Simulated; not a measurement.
These are results of an electronic-structure code, DFT PBE, scalar-relativistic, plane waves, PAW, not measurements. All cells share a 420 eV cutoff and Γ-centred k meshes spaced about 0.3 Å⁻¹ or finer (0.25 for metals, 2π included). Collinear spin in cells that started with moments and kept them past the coarse steps, no spin elsewhere.

Temperature and zero-point effects are left out. All come from trial cells, and lower structures may exist.

Question: Order these relaxed structures of Cs₄Al₃Os by energy, lowest first, with the energy over the lowest of them.
A. Space group P6/mmm (No. 191), hexagonal, a = 6.700 Å, c = 9.793 Å. Cs on its first site is surrounded by 3 Cs at 3.87 Å, 3 Os at 3.87 Å, 6 Al at 4.55 Å and 2 Cs at 4.90 Å; Cs on its second site has 3 Al at 3.87 Å, 3 Cs at 3.87 Å, 6 Al at 4.61 Å and 2 Cs at 4.90 Å; around Al on a site of symmetry 6mm lie 1 Os at 2.39 Å, 1 Al at 2.50 Å and 12 Cs at 4.55–4.61 Å; Os has 2 Al at 2.39 Å and 6 Cs at 3.87 Å; 1 more site not described.
B. Space group Pmm2 (No. 25), orthorhombic, a = 4.644 Å, b = 6.079 Å, c = 12.653 Å. Cs on its first site has 1 Os at 3.84 Å, 6 Al at 4.02–4.17 Å and 8 Cs at 4.47–4.75 Å; Cs on its second site is surrounded by 2 Os at 3.64 Å, 5 Al at 4.05–4.17 Å, 2 Cs at 4.23 Å and 6 Cs at 4.64–4.65 Å; Al on its first site has 2 Al at 2.51 Å and 7 Cs at 4.02–4.17 Å; around Os lie 2 Al at 2.42 Å, 3 Cs at 3.64–3.84 Å and 4 Cs at 4.12 Å; 4 more sites not described.
C. Space group P-3m1 (No. 164), trigonal, a = 6.499 Å, c = 9.875 Å. Around Cs on its first site lie 3 Os at 3.85 Å, 3 Al at 4.06 Å, 3 Cs at 4.13 Å, 4 Cs at 4.46–4.64 Å and 3 Al at 4.98 Å; around Cs on its second site lie 6 Al at 3.94–3.98 Å and 7 Cs at 4.46–4.64 Å; Al on a site of symmetry -3m has 2 Al at 2.53 Å and 6 Cs at 3.98 Å; Os has 2 Al at 2.41 Å and 6 Cs at 3.85 Å; 1 more site not described.

Answer: B (0 meV/atom), C (25 meV/atom), A (85 meV/atom). Forms: B Pmm2, moments up to 0.7 μB; C P-3m1, moments up to 0.8 μB; A P6/mmm, moments up to 0.8 μB. Counting all near atoms (those within 1.25 times the shortest distance at each site; a plus sign parts nearer from farther groups; a slash parts the counts of unlike sites): B has Cs 2+7/15/7+8, Al 2, Os 2; C has Cs 13/6+7, Al 2, Os 2; A has Cs 6+6, Al 2, Os 2. Even the lowest lies +0.54 eV/atom against the elements.

These runs have no spin–orbit coupling, which can matter for Os. Another magnetic order may lie lower. Cells relaxed within their symmetry can be saddle points. Some types were kept out of the candidates beforehand, so the set may lack a known form.

Timing: 6 of the runs behind this (PBE cell relaxation; inputs of 8 atoms) took 82 s to 20 min of wall time each (median 6.5 min), on 1 to 4 threads of Arm Neoverse N1. Launch command of the longest: `dft run input.yaml --threads 4 --pin off --max-ram 10240MiB --backend cpu --events-out ev --progress --plain --runs-dir out`. The hosts were shared, and the program was a development build.
